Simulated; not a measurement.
## Trial structures of Rb3Zn2: starts and ends

Method: DFT PBE, scalar-relativistic, plane waves, PAW. All cells share a 420 eV cutoff and Γ-centred k meshes spaced about 0.3 Å⁻¹ or finer (0.25 for metals, 2π included). No spin polarisation in the final relaxations.

Each guess was relaxed in cell and atoms at zero pressure, within the symmetry of its start. These are static total energies at zero pressure. Coordination counts all near atoms (those within 1.25 times the shortest distance at each site; a plus sign parts nearer from farther groups; a slash parts the counts of unlike sites).

```
guess    made from  start group  V start (Å³/atom)  end group  V end (Å³/atom)  coordination at the end  gap on mesh (eV)  E over the lowest end (meV/atom)
    1  Mg2Sb3 type        P-3m1               36.3      P-3m1             52.4         Rb 11/6+6, Zn 11                 0                                46
    2  random cell        P-62m               35.4     P6/mmm             56.7             Rb 6+6, Zn 2                 0                                68
    3  random cell       I4/mmm               38.9     I4/mmm             52.2         Rb 4+4/2+8, Zn 1                 0                                27
    4   Al2S3 type         R-3c               26.5       R-3c             55.1               Rb 4, Zn 1                 0                                 0
    5  random cell          R3m               31.3       R-3m             52.0             Rb 2+8, Zn 1                 0                                40
    6  random cell     P6_3/mmc               38.6          ?                ?                        ?                 ?                                 ?
```

Guess 6 as it starts:

```cif
data_structure
_symmetry_space_group_name_H-M 'P6_3/mmc'
_symmetry_Int_Tables_number 194
_cell_length_a 6.0807
_cell_length_b 6.0807
_cell_length_c 12.0472
_cell_angle_alpha 90.000
_cell_angle_beta 90.000
_cell_angle_gamma 120.000
_cell_volume 385.77
loop_
_atom_site_label
_atom_site_type_symbol
_atom_site_symmetry_multiplicity
_atom_site_Wyckoff_symbol
_atom_site_fract_x
_atom_site_fract_y
_atom_site_fract_z
_atom_site_occupancy
Rb1 Rb 4 f 0.33333 0.66667 0.97961 1
Rb2 Rb 2 c 0.33333 0.66667 0.25000 1
Zn1 Zn 2 a 0.00000 0.00000 0.00000 1
Zn2 Zn 2 b 0.00000 0.00000 0.25000 1
```

Question: Predict the end of this guess and its energy over the lowest end.

Answer: It ends in space group P6_3/mmc (No. 194), with a = 6.534 Å, c = 12.620 Å, 46.7 Å³/atom and no gap. It lies 48 meV/atom over the lowest end, within the noise of guess 1 and below guess 2. Counting all near atoms, this end has Rb 3+8/14, Zn 2+3/2+6 and the lowest (guess 4) has Rb 4, Zn 1.

```xyz
10
Lattice="6.5344 0.0000 0.0000 -3.2672 5.6590 0.0000 0.0000 0.0000 12.6201" Properties=species:S:1:pos:R:3 pbc="T T T"
Rb    0.0000    3.7727   11.5335
Rb    3.2672    1.8863    5.2234
Rb    3.2672    1.8863    1.0867
Rb    0.0000    3.7727    7.3967
Rb    0.0000    3.7727    3.1550
Rb    3.2672    1.8863    9.4651
Zn    0.0000    0.0000    0.0000
Zn    0.0000    0.0000    6.3101
Zn    0.0000    0.0000    3.1550
Zn    0.0000    0.0000    9.4651
```

Formation energies are uncorrected and refer to the elements' standard structures at the same level.

Question: Is the lowest end bound against the elements?

Answer: No: its formation energy is +0.15 eV/atom. It can't be a ground state, since the elements alone are lower.

The k mesh leaves some 4 meV/atom of noise in the energy of each metallic cell. With atoms moved at random, R-3c and R-3m came back. Without a clear test, and held by symmetry: I4/mmm, P-3m1, P6_3/mmc and P6/mmm. A lower structure may well exist outside this small set. Some types were kept out of the candidates beforehand, so the set may lack a known form.

Time and hardware: 12 of the runs behind this (PBE cell relaxation; inputs of 5 to 10 atoms) needed 26 s to 9 min of wall time each (median 87 s), on one thread of Arm Neoverse V1. Launch command: `dft run input.yaml --threads 1 --pin off --max-ram 2560MiB --backend cpu --events-out ev --progress --plain --runs-dir out`. The hosts were shared with other jobs. The program was a development build.
